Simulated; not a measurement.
A crystal relaxed with r2SCAN in a plane-wave code has space group P-4m2 (No. 115) and a = 4.005 Å, c = 11.425 Å.

| atom | site | x | y | z |
| --- | --- | --- | --- | --- |
| Ga | 2g | 0.5000 | 0.0000 | 0.8847 |
| Xx | 1b | 0.5000 | 0.5000 | 0.0000 |
| Xx | 2e | 0.0000 | 0.0000 | 0.2295 |
| In | 2g | 0.5000 | 0.0000 | 0.3653 |
| Xx | 1c | 0.5000 | 0.5000 | 0.5000 |

r2SCAN gives a direct gap of 1.43 eV at Γ. The HSE06 gap is direct at Γ: 1.84 eV. The PBE gap is direct at Γ: 0.98 eV. Meshes: r2SCAN 6×6×2, HSE06 4×4×2, PBE 6×6×2. r2SCAN's ε∞ is 9.6 along x and y, 9.7 along z.

Question: Which element is Xx?
A. P
B. Bi
C. As
D. N

Answer: A. Xx is P: InGaP2 as one 8-atom ordering (P-4m2) on the zincblende lattice. Around Ga lie 4 P at 2.39–2.40 Å; around P lie 4 Ga at 2.40 Å; around P lie 2 Ga at 2.39 Å and 2 In at 2.53 Å; around In lie 4 P at 2.53 Å; around P lie 4 In at 2.53 Å.

Simulation only: spin-unpolarised, and no claim that this is the phase found in nature.

Spin-orbit coupling is left out.

The meshes of the hybrids are coarse, so their gaps aren't converged to the digits shown.

Run times: 7 timed runs behind this (inputs of 8 atoms) took 10 s to 3.9 min of wall time each (median 30 s), on 4 threads of Arm Neoverse V2. Among them: r2SCAN single point, 10 s; HSE06 single point, 92 s. This isn't a like-for-like benchmark. The hosts were shared, so the times are rough. The program was a development build.
